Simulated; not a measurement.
An input (plane waves, PAW) for LaS in the CsCl-type structure that has something wrong with it:

```yaml
crystal:
  lattice:
    - [1.89333279, 0.0, 0.0]
    - [0.0, 1.89333279, 0.0]
    - [0.0, 0.0, 1.89333279]
  atoms:
    - { symbol: La, position: [0.0, 0.0, 0.0] }
    - { symbol: S, position: [0.5, 0.5, 0.5] }
basis:
  ecutwfc: 420
  ecutrho_ratio: 4
kpoints:
  mp_grid: { grid: [10, 10, 10] }
hamiltonian:
  xc: pbe
scf:
  occupations: { method: gaussian, width: 0.05 }
  max_iter: 80
output:
  forces: true
  stress: true
```

Launched as:
```sh
dft run input.yaml --threads 2 --pin off --max-ram 2662MiB --backend cpu --events-out ev --progress --plain --runs-dir out
```

What is wrong with it?

A lattice far too small. Against the sound input: crystal.lattice: [[1.89333279, 0.0, 0.0], [0.0, 1.89333279, 0.0], [0.0, 0.0, 1.89333279]] (the cap on iterations is only a precaution).

What the program printed:

SCF trace (energy estimate counted from the last row):
```
iteration   ΔE (eV)  density residual (eV)
        1   -68.564                 1.11e2
        2    -1.711                 2.23e0
        3     0.646                 5.74e0
        4     0.570                1.15e-1
        5  -8.6e-04                3.78e-3
        6   6.3e-05                1.43e-4
        7  -2.5e-05                3.28e-6
        8     0.000                2.55e-8
        9     0.000               6.43e-11
```

```
SCF 1 converged in 9 iterations: F = -7016.253539 eV  dr2 = 6.43e-11
SCF converged after 9 iterations
Free energy (F): -7016.253539 eV
E sigma→0 (E₀):  -7016.252688 eV
Entropy (-TS):   -0.001703 eV (-0.851 meV/atom)
Fermi energy:    80.215259 eV
--- Forces (eV/Å), atoms counted from 1 ---
  atom   1  La     0.00000000     0.00000000     0.00000000
  atom   2  S      0.00000000     0.00000000     0.00000000
--- Stress (GPa, compression-positive) ---
     6229.459001       0.000000       0.000000
        0.000000    6229.459001       0.000000
        0.000000       0.000000    6229.459001
  P = ⅓ Tr σ = 6229.4590 GPa (62294.590 kbar)
```

The run converged all the same; its pressure of 6229 GPa shows the fault against the sound run's. Its energy lies 69802 meV/atom from the sound one. Run time: 1 s on 2 threads of Arm Neoverse V1, with other jobs on the host, peak memory 0.26 GiB. The run before the change (PBE, 420 eV, 10×10×10 mesh) gave:

| run | P (GPa) | gap on the mesh (eV) | cell moment (μB) | largest force component (eV/Å) |
| --- | --- | --- | --- | --- |
| sound | 0.0 | metal | – | 0.000 |
| spoiled | 6229.5 | metal | – | 0.000 |

The start was a prototype's sites filled with these elements. The Crystallography Open Database lists the compound in space group Fm-3m (rock salt), so this is a trial structure.

Of that run: The cell is a metal with an odd number of electrons, and spin polarisation wasn't tried.
